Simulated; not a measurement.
## Relaxing niobium (dhcp)

Level of theory: DFT, r2SCAN, plane waves (500 eV) with PAW, scalar-relativistic. (PAW data from PBE, frozen cores regenerated.)

k-point mesh 12×12×4, Fermi-Dirac smearing 0.05 eV, starting moments 1.00 ×4 μB. Cell and atoms relax.

Starting structure:

```
CELL_PARAMETERS angstrom
2.94032 0.00000 0.00000
-1.47016 2.54639 0.00000
0.00000 0.00000 9.60308
ATOMIC_POSITIONS crystal
Nb 0.00000 0.00000 0.00000
Nb 0.00000 0.00000 0.50000
Nb 0.33333 0.66667 0.25000
Nb 0.66667 0.33333 0.75000
```

What cell does the relaxation end in?

P6_3/mmc with a = 2.854 Å, c = 10.518 Å (c/a = 3.685); 18.55 Å³ per atom against 17.98 at the start (3.2 %).

How much energy does the relaxation gain?

52.2 meV per atom.

Which magnetic state does it end in?

non-magnetic.

Time and hardware: a run of the r2SCAN relaxation behind this (4 atoms in its input) took 4 min on 2 threads of Arm Neoverse V1, with a peak memory of 0.73 GiB. The host was shared with other jobs. The program was a development build.
